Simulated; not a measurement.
# Dielectric response of LiH (110) films, part 2 of 3

Aim: the electronic and static ε of rocksalt LiH (110) from films of several thicknesses in a field.

Plane-wave DFT, PBE, built-in PAW (the session's first sound run).

So far. Step 13 (Single point, 16 atoms, units 8, field -0.05 V/Å): The dipole is -0.0304 e·Å, and the gap on the mesh 3.068 eV.

**14. Response with the atoms held, 16 atoms, units 8**

This step: plane-wave DFT, PBE, built-in PAW; response to a field along the normal, atoms held.

Local field over the applied field, running mean. From the potentials at -0.05 and 0.05 V/Å; running mean over 1.442 Å, taken twice. Local field over applied field against z:

z (Å), local field over applied field and a bar from the least value:
```
      4.5      0.999 ##############################
      5.0      0.998 ##############################
      5.5      0.994 ##############################
      6.0      0.983 #############################
      6.5      0.959 ############################
      7.0      0.905 ##########################
      7.5      0.803 #######################
      8.0      0.643 ################
      8.5      0.455 #########
      9.0      0.297 ###
      9.5      0.216 
     10.0      0.209 
     10.5      0.235 #
     11.0      0.252 ##
     11.5      0.248 #
     12.0      0.234 #
     12.5      0.226 #
     13.0      0.229 #
     13.5      0.236 #
     14.0      0.240 #
     14.5      0.238 #
     15.0      0.230 #
     15.5      0.226 #
     16.0      0.232 #
     16.5      0.246 #
     17.0      0.253 ##
     17.5      0.240 #
     18.0      0.213 
     18.5      0.210 
     19.0      0.274 ##
     19.5      0.420 ########
     20.0      0.607 ###############
     20.5      0.776 ######################
     21.0      0.889 ##########################
     21.5      0.951 ############################
     22.0      0.980 #############################
     22.5      0.992 ##############################
     23.0      0.997 ##############################
     23.5      0.999 ##############################
```

The induced dipole is that of a conductor 9.33 Å thick.

**15. Relaxing the film, 24 atoms, units 12**

This step: plane-wave DFT, PBE, built-in PAW.

System of this step: LiH (110), 12 units. The cell holds 24 atoms: 12 Li and 12 H. Its edges and angles: a = 2.885 Å, b = 4.080 Å, c = 33.867 Å, α = 90.0°, β = 90.0°, γ = 90.0°. It derives from LiH (rocksalt LiH). Vacuum lies along c.

input.yaml reads:

```yaml
crystal:
  lattice:
    - [2.88499567, 0.0, 0.0]
    - [0.0, 4.08, 0.0]
    - [0.0, 0.0, 33.8674761698]
  atoms:
    - { symbol: Li, position: [0.5, 0.5, 0.2657416796] }
    - { symbol: H, position: [0.5, 0.0, 0.2657416796] }
    - { symbol: Li, position: [0.0, 0.0, 0.3083341015] }
    - { symbol: H, position: [0.0, 0.5, 0.3083341015] }
    - { symbol: Li, position: [0.5, 0.5, 0.3509265234] }
    - { symbol: H, position: [0.5, 0.0, 0.3509265234] }
    - { symbol: Li, position: [0.0, 0.0, 0.3935189453] }
    - { symbol: H, position: [0.0, 0.5, 0.3935189453] }
    - { symbol: Li, position: [0.5, 0.5, 0.4361113672] }
    - { symbol: H, position: [0.5, 0.0, 0.4361113672] }
    - { symbol: Li, position: [0.0, 0.0, 0.4787037891] }
    - { symbol: H, position: [0.0, 0.5, 0.4787037891] }
    - { symbol: Li, position: [0.5, 0.5, 0.5212962109] }
    - { symbol: H, position: [0.5, 0.0, 0.5212962109] }
    - { symbol: Li, position: [0.0, 0.0, 0.5638886328] }
    - { symbol: H, position: [0.0, 0.5, 0.5638886328] }
    - { symbol: Li, position: [0.5, 0.5, 0.6064810547] }
    - { symbol: H, position: [0.5, 0.0, 0.6064810547] }
    - { symbol: Li, position: [0.0, 0.0, 0.6490734766] }
    - { symbol: H, position: [0.0, 0.5, 0.6490734766] }
    - { symbol: Li, position: [0.5, 0.5, 0.6916658985] }
    - { symbol: H, position: [0.5, 0.0, 0.6916658985] }
    - { symbol: Li, position: [0.0, 0.0, 0.7342583204] }
    - { symbol: H, position: [0.0, 0.5, 0.7342583204] }
kpoints:
  mp_grid: { grid: [10, 6, 1] }
hamiltonian:
  xc: pbe
scf:
  occupations: { method: fixed }
  convergence: { dr2_threshold: 1.0e-09 }
efield:
  axis: 3
  dipole_correction: true
  ramp_position: 0.97
  ramp_width: 0.06
relax:
  f_tol: 0.003
  max_steps: 100
output:
  write_potential: true
  write_density: true
  volumetric_format: npy
```

On the command line:

```sh
$ dft run input.yaml --threads 4 --pin off --max-ram 6144MiB --backend cpu --events-out ev --progress --plain --runs-dir out
```

The job ended after 48 s (4 threads of Arm Neoverse V1, shared host; peak memory 0.89 GiB).

Step by step:

| step | energy less that of the first step (eV) | largest force component (eV/Å) |
| --- | --- | --- |
| 1 | 0.0000 | 0.5210 |
| 2 | -0.1208 | 0.2418 |
| 3 | -0.1553 | 0.0975 |
| 4 | -0.1631 | 0.0127 |
| 5 | -0.1636 | 0.0025 |
| 6 | -0.1637 | 0.0007 |

The run keeps the 4 symmetry operations that it works with, so distortions that break them were not tested.

The atoms that moved most (Å):

| atom | dx | dy | dz | length |
| --- | --- | --- | --- | --- |
| Li23 | 0.000 | 0.000 | -0.318 | 0.318 |
| Li1 | 0.000 | 0.000 | 0.318 | 0.318 |
| H2 | 0.000 | 0.000 | 0.203 | 0.203 |
| H24 | 0.000 | 0.000 | -0.203 | 0.203 |
| Li19 | 0.000 | 0.000 | -0.138 | 0.138 |
| Li5 | 0.000 | 0.000 | 0.138 | 0.138 |
| H6 | 0.000 | 0.000 | 0.110 | 0.110 |
| H20 | 0.000 | 0.000 | -0.110 | 0.110 |

Final coordinates:

```cif
data_structure
_symmetry_space_group_name_H-M 'P 1'
_symmetry_Int_Tables_number 1
_cell_length_a 2.8850
_cell_length_b 4.0800
_cell_length_c 33.8675
_cell_angle_alpha 90.000
_cell_angle_beta 90.000
_cell_angle_gamma 90.000
_cell_volume 398.65
loop_
_atom_site_label
_atom_site_type_symbol
_atom_site_fract_x
_atom_site_fract_y
_atom_site_fract_z
_atom_site_occupancy
Li1 Li 0.50000 0.50000 0.27514 1
H2 H 0.50000 0.00000 0.27174 1
Li3 Li 0.00000 0.00000 0.30915 1
H4 H 0.00000 0.50000 0.31098 1
Li5 Li 0.50000 0.50000 0.35500 1
H6 H 0.50000 0.00000 0.35417 1
Li7 Li 0.00000 0.00000 0.39508 1
H8 H 0.00000 0.50000 0.39546 1
Li9 Li 0.50000 0.50000 0.43763 1
H10 H 0.50000 0.00000 0.43744 1
Li11 Li 0.00000 0.00000 0.47897 1
H12 H 0.00000 0.50000 0.47908 1
Li13 Li 0.50000 0.50000 0.52103 1
H14 H 0.50000 0.00000 0.52092 1
Li15 Li 0.00000 0.00000 0.56237 1
H16 H 0.00000 0.50000 0.56256 1
Li17 Li 0.50000 0.50000 0.60492 1
H18 H 0.50000 0.00000 0.60454 1
Li19 Li 0.00000 0.00000 0.64500 1
H20 H 0.00000 0.50000 0.64583 1
Li21 Li 0.50000 0.50000 0.69085 1
H22 H 0.50000 0.00000 0.68902 1
Li23 Li 0.00000 0.00000 0.72486 1
H24 H 0.00000 0.50000 0.72826 1
```

Running mean over 1.442 Å of the planar mean; the ramp of the sawtooth is left out. The electron's electrostatic potential energy less the highest filled level by z:

z (Å), electron's electrostatic potential energy less the highest filled level (eV) and a bar from the least value:
```
        4       4.49 ##############################
        5       4.49 ##############################
        6       4.49 ##############################
        7       4.44 ##############################
        8       3.83 ###########################
        9       0.31 ########
       10      -1.14 
       11      -0.04 ######
       12      -0.26 #####
       13      -0.49 ####
       14      -0.31 #####
       15      -0.33 ####
       16      -0.35 ####
       17      -0.36 ####
       18      -0.38 ####
       19      -0.31 #####
       20      -0.30 #####
       21      -0.54 ###
       22      -0.19 #####
       23      -0.14 ######
       24      -1.18 
       25       0.69 ##########
       26       4.02 ############################
       27       4.45 ##############################
       28       4.49 ##############################
       29       4.49 ##############################
       30       4.49 ##############################
```

The relaxation took 6 steps and lowered the energy by 0.16 eV; the largest force on the free atoms ends at 7.4e-4 eV/Å.

The gap is 2.96 eV, with the valence edge 4.49 eV and the conduction edge 1.53 eV under the upper vacuum level.

**16. The series together**

Times are for 4 threads of Arm Neoverse V1, shared host. The runs compared:

| no. | units | gap by band count (eV) | ionisation energy, upper face (eV) | electron affinity, upper face (eV) | time | memory (GiB) |
| --- | --- | --- | --- | --- | --- | --- |
| 1 | 5 | 2.972 | 4.194 | 1.223 | 11 s | 0.49 |
| 2 | 8 | 3.073 | 4.499 | 1.427 | 21 s | 0.66 |
| 3 | 12 | 2.957 | 4.492 | 1.535 | 48 s | 0.89 |

The valence density, planar mean (5) oscillates, so the rows of the table below give means over windows of 1 Å about each position, cut where the curve ends. Its maxima inside the range that stand out by 2 % of the span (Å: e/Å³): 9.2: 0.432, 10.4: 0.443, 11.9: 0.435, 13.4: 0.443, 14.6: 0.432. Its minima: 9.8: 0.132, 11.1: 0.0991, 12.6: 0.0991, 14.0: 0.132.

The runs together. Valence density, planar mean against z; means over each step:

| z (Å) | 5 (e/Å³) | 8 (e/Å³) | 12 (e/Å³) |
| --- | --- | --- | --- |
| 5 | 1.2e-5 | 1.1e-5 | 9.1e-6 |
| 6 | 1.6e-4 | 1.4e-4 | 1.2e-4 |
| 7 | 0.00197 | 0.00175 | 0.00153 |
| 8 | 0.0225 | 0.0201 | 0.0175 |
| 9 | 0.263 | 0.252 | 0.234 |
| 10 | 0.261 | 0.262 | 0.259 |
| 11 | 0.177 | 0.179 | 0.192 |
| 12 | 0.282 | 0.288 | 0.287 |
| 13 | 0.239 | 0.255 | 0.243 |
| 14 | 0.245 | 0.174 | 0.182 |
| 15 | 0.194 | 0.272 | 0.277 |
| 16 | 0.0130 | 0.283 | 0.273 |
| 17 | 0.00109 | 0.159 | 0.181 |
| 18 | 8.8e-5 | 0.275 | 0.246 |
| 19 | 6.8e-6 | 0.270 | 0.288 |
| 20 | 5.3e-7 | 0.0254 | 0.209 |
| 21 | 0 | 0.00218 | 0.214 |
| 22 | 0 | 1.8e-4 | 0.277 |
| 23 | 0 | 1.4e-5 | 0.231 |

**17. Single point on the relaxed film, 24 atoms, units 12**

input.yaml reads:

```yaml
crystal:
  lattice:
    - [2.88499567, 0.0, 0.0]
    - [0.0, 4.08, 0.0]
    - [0.0, 0.0, 33.8674761698]
  atoms:
    - { symbol: Li, position: [0.5, 0.5, 0.2751416424] }
    - { symbol: H, position: [0.5, 0.0, 0.2717411065] }
    - { symbol: Li, position: [0.0, 0.0, 0.3091486806] }
    - { symbol: H, position: [0.0, 0.5, 0.310979878] }
    - { symbol: Li, position: [0.5, 0.5, 0.3549977544] }
    - { symbol: H, position: [0.5, 0.0, 0.3541676384] }
    - { symbol: Li, position: [0.0, 0.0, 0.3950816043] }
    - { symbol: H, position: [0.0, 0.5, 0.3954587822] }
    - { symbol: Li, position: [0.5, 0.5, 0.4376257111] }
    - { symbol: H, position: [0.5, 0.0, 0.4374447166] }
    - { symbol: Li, position: [0.0, 0.0, 0.4789733645] }
    - { symbol: H, position: [0.0, 0.5, 0.4790775335] }
    - { symbol: Li, position: [0.5, 0.5, 0.5210266302] }
    - { symbol: H, position: [0.5, 0.0, 0.5209224717] }
    - { symbol: Li, position: [0.0, 0.0, 0.5623742831] }
    - { symbol: H, position: [0.0, 0.5, 0.5625552862] }
    - { symbol: Li, position: [0.5, 0.5, 0.6049183902] }
    - { symbol: H, position: [0.5, 0.0, 0.6045412189] }
    - { symbol: Li, position: [0.0, 0.0, 0.6450022416] }
    - { symbol: H, position: [0.0, 0.5, 0.6458323683] }
    - { symbol: Li, position: [0.5, 0.5, 0.6908513187] }
    - { symbol: H, position: [0.5, 0.0, 0.689020128] }
    - { symbol: Li, position: [0.0, 0.0, 0.724858356] }
    - { symbol: H, position: [0.0, 0.5, 0.7282588947] }
kpoints:
  mp_grid: { grid: [10, 6, 1] }
hamiltonian:
  xc: pbe
scf:
  occupations: { method: fixed }
  convergence: { dr2_threshold: 1.0e-09 }
efield:
  axis: 3
  dipole_correction: true
  ramp_position: 0.97
  ramp_width: 0.06
output:
  eigenvalues: true
  dos: { projected: true, e_range: [-7, 7] }
  write_potential: true
  write_density: true
  volumetric_format: npy
checkpoint:
  write: end12.run
  compress: false
  write_wavefunctions: false
```

It took 19 s on 4 threads; peak memory 1 GiB.

Running mean over 1.442 Å of the planar mean; the ramp of the sawtooth is left out. Electron's electrostatic potential energy less the highest filled level against z:

| z (Å) | electron's electrostatic potential energy less the highest filled level (eV) |
| --- | --- |
| 4 | 4.49 |
| 5 | 4.49 |
| 6 | 4.49 |
| 7 | 4.44 |
| 8 | 3.83 |
| 9 | 0.309 |
| 10 | -1.14 |
| 11 | -0.0427 |
| 12 | -0.259 |
| 13 | -0.486 |
| 14 | -0.308 |
| 15 | -0.332 |
| 16 | -0.348 |
| 17 | -0.357 |
| 18 | -0.376 |
| 19 | -0.310 |
| 20 | -0.305 |
| 21 | -0.537 |
| 22 | -0.193 |
| 23 | -0.136 |
| 24 | -1.18 |
| 25 | 0.692 |
| 26 | 4.02 |
| 27 | 4.45 |
| 28 | 4.49 |
| 29 | 4.49 |
| 30 | 4.49 |

The gap is 2.96 eV, with the valence edge 4.49 eV and the conduction edge 1.53 eV under the upper vacuum level.

**18. Single point, 24 atoms, units 12, field 0.05 V/Å**

Edit input.yaml of step 17 so:

```diff
@@ -36,3 +36,3 @@
   occupations: { method: fixed }
-  convergence: { dr2_threshold: 1.0e-09 }
+  convergence: { dr2_threshold: 1.0e-10 }
 efield:
@@ -42,5 +42,4 @@
   ramp_width: 0.06
+  amplitude: 0.05
 output:
-  eigenvalues: true
-  dos: { projected: true, e_range: [-7, 7] }
   write_potential: true
@@ -48,5 +47 @@
   volumetric_format: npy
-checkpoint:
-  write: end12.run
-  compress: false
-  write_wavefunctions: false
```

Wall time 19 s (4 threads); peak memory 0.99 GiB.

The dipole is 0.0445 e·Å, and the gap on the mesh 2.896 eV.

**19. Atoms held, 24 atoms, units 12, field -0.05 V/Å**

Edit input.yaml of step 18 so:

```diff
@@ -42,3 +42,3 @@
   ramp_width: 0.06
-  amplitude: 0.05
+  amplitude: -0.05
 output:
```

Elapsed: 18 s, on 4 threads; peak memory 0.98 GiB; 72 s of CPU time.

The dipole is -0.0445 e·Å, and the gap on the mesh 2.896 eV.

**20. Response with the atoms held, 24 atoms, units 12**

This step: plane-wave DFT, PBE, built-in PAW; response to a field along the normal, atoms held.

Local field over the applied field, running mean. From the potentials at -0.05 and 0.05 V/Å; running mean over 1.442 Å, taken twice. Local field over applied field against z:

| z (Å) | local field over applied field |
| --- | --- |
| 5 | 0.998 |
| 6 | 0.985 |
| 7 | 0.913 |
| 8 | 0.663 |
| 9 | 0.311 |
| 10 | 0.208 |
| 11 | 0.251 |
| 12 | 0.236 |
| 13 | 0.229 |
| 14 | 0.237 |
| 15 | 0.232 |
| 16 | 0.232 |
| 17 | 0.234 |
| 18 | 0.232 |
| 19 | 0.233 |
| 20 | 0.237 |
| 21 | 0.228 |
| 22 | 0.239 |
| 23 | 0.248 |
| 24 | 0.205 |
| 25 | 0.349 |
| 26 | 0.709 |
| 27 | 0.930 |
| 28 | 0.988 |
| 29 | 0.998 |

The induced dipole is that of a conductor 13.68 Å thick.

**21. Relaxing in the field, 24 atoms, units 12, field 0.05 V/Å**

This step: plane-wave DFT, PBE, built-in PAW.

The same pair of relaxations in the field for this thickness.

Edit input.yaml of step 19 so:

```diff
@@ -42,3 +42,6 @@
   ramp_width: 0.06
-  amplitude: -0.05
+  amplitude: 0.05
+relax:
+  f_tol: 0.0006
+  max_steps: 70
 output:
```

Wall time 40 s (4 threads); peak memory 0.88 GiB; 2.6 min of CPU time.

Hardly anything moved in the relaxation; the energy changed by under 0.2 meV an atom.

The relaxation took 5 steps and lowered the energy by 2.6e-4 eV; the largest force on the free atoms ends at 9.9e-5 eV/Å.

The dipole is 0.0547 e·Å, and the gap on the mesh 2.943 eV.

**22. Field on, atoms free, 24 atoms, units 12, field -0.05 V/Å**

Edit input.yaml of step 21 so:

```diff
@@ -42,3 +42,3 @@
   ramp_width: 0.06
-  amplitude: 0.05
+  amplitude: -0.05
 relax:
```

It took 40 s on 4 threads; peak memory 0.87 GiB; 2.6 min of CPU time.

No atom moved by 0.005 Å in the relaxation.

The relaxation took 5 steps and lowered the energy by 2.6e-4 eV; the largest force on the free atoms ends at 2.0e-4 eV/Å.

The dipole is -0.0547 e·Å, and the gap on the mesh 2.943 eV.

**23. Response with the atoms relaxed, 24 atoms, units 12**

This step: plane-wave DFT, PBE, built-in PAW; response to a field along the normal, atoms relaxed.

This step gave:

* equivalent conductor thickness p/(ε₀AE): 16.82 Å
* inner field over outer field: 0.07429
* local ε in the middle: 13.46

Local field over the applied field, running mean. From the potentials at -0.05 and 0.05 V/Å; running mean over 1.442 Å, taken twice. Table of local field over applied field by z:

| z (Å) | local field over applied field |
| --- | --- |
| 5 | 0.998 |
| 6 | 0.986 |
| 7 | 0.912 |
| 8 | 0.600 |
| 9 | 0.0504 |
| 10 | -0.00519 |
| 11 | 0.192 |
| 12 | 0.0346 |
| 13 | 0.0591 |
| 14 | 0.0972 |
| 15 | 0.0544 |
| 16 | 0.0630 |
| 17 | 0.0778 |
| 18 | 0.0631 |
| 19 | 0.0556 |
| 20 | 0.103 |
| 21 | 0.0467 |
| 22 | 0.0463 |
| 23 | 0.185 |
| 24 | -0.0486 |
| 25 | 0.0978 |
| 26 | 0.657 |
| 27 | 0.931 |
| 28 | 0.989 |
| 29 | 0.999 |

The induced dipole is that of a conductor 16.82 Å thick.

**24. Electronic ε from the series**

This step: plane-wave DFT, PBE, built-in PAW; permittivity from the thickness series, atoms held.

Each added layer adds t(1 − 1/ε) to the dipole term, so the slope against thickness gives ε without a choice of where the film ends.

Numbers from this step:

- slope: 0.7638
- intercept of the fit: 1.860 Å
- ε of the interior: 4.234

Table of equivalent conductor thickness by distance between the outer atoms:

| distance between the outer atoms (Å) | equivalent conductor thickness (Å) |
| --- | --- |
| 5.57 | 6.12 |
| 9.80 | 9.33 |
| 15.46 | 13.7 |

By hand, from the thinnest and the thickest film: slope = (13.677 − 6.122) / (15.461 − 5.568) = 0.764, so ε = 1/(1 − 0.764) = 4.23.

**25. Static ε from the series**

This step: plane-wave DFT, PBE, built-in PAW; permittivity from the thickness series, atoms relaxed.

The same fit for the relaxed films. The nearer its slope lies to 1, the more ε hangs on small errors.

Numbers from this step:

```
slope                : 0.9223
intercept of the fit : 2.560 Å
ε of the interior    : 12.87
```

Table of equivalent conductor thickness by distance between the outer atoms:

| distance between the outer atoms (Å) | equivalent conductor thickness (Å) |
| --- | --- |
| 5.57 | 7.70 |
| 15.46 | 16.8 |

By hand, from the thinnest and the thickest film: slope = (16.820 − 7.696) / (15.461 − 5.568) = 0.922, so ε = 1/(1 − 0.922) = 12.9. One nm of such a film has the capacitance of 3.9/12.9 = 0.30 nm of SiO₂ (its equivalent oxide thickness).

**26. The bulk crystal**

This step: plane-wave DFT, PBE, built-in PAW.

System of this step: rocksalt LiH. Symmetry: Fm-3m, No. 225, cubic system. Conventional cell: a = 4.080 Å, b = 4.080 Å, c = 4.080 Å, α = 90.00°, β = 90.00°, γ = 90.00°. Li has 6 H at 2.04 Å nearest. Nearest to H lie 6 Li at 2.04 Å. Farther neighbours are not listed.

Band edges are better read in the bulk than in a thin slab, where confinement and surface states shift them. The bulk run gives them against its mean potential.

input.yaml reads:

```yaml
crystal:
  lattice:
    - [0.0, 2.04, 2.04]
    - [2.04, 0.0, 2.04]
    - [2.04, 2.04, 0.0]
  atoms:
    - { symbol: Li, position: [0.0, 0.0, 0.0] }
    - { symbol: H, position: [0.5, 0.5, 0.5] }
kpoints:
  mp_grid: { grid: [12, 12, 12] }
  band_path: { path: [VBM, CBM], npoints: 1 }
hamiltonian:
  xc: pbe
scf:
  occupations: { method: fixed }
  convergence: { dr2_threshold: 1.0e-09 }
output:
  eigenvalues: true
checkpoint:
  write: bulk.run
  compress: false
  write_wavefunctions: false
```

It took 0.52 s on 4 threads; peak memory 0.23 GiB; 1.2 s of CPU time.

Numbers from this step:

```
gap on the k-mesh                  : 3.023 eV
gap along the path                 : 3.023 eV
smallest direct gap along the path : 3.023 eV
gap, the smaller of path and mesh  : 3.023 eV
```

The gap is 3.02 eV.

[end of part 2 of 3]

[Logs are printed without paths, hosts, clocks, repeated set-up lines and the standing remarks that a program may print on its own settings, such as how far it seeks lower states.]

[Hosts, paths, dates, database ids (printed as entryN), source tags and the programs' standing remarks are cut or masked in the printed files.]

[Maps of the electrostatic potential energy from the program leave out the sawtooth potential of an applied field or a dipole correction, so their vacuum need not be flat; planar profiles and work functions include it.]
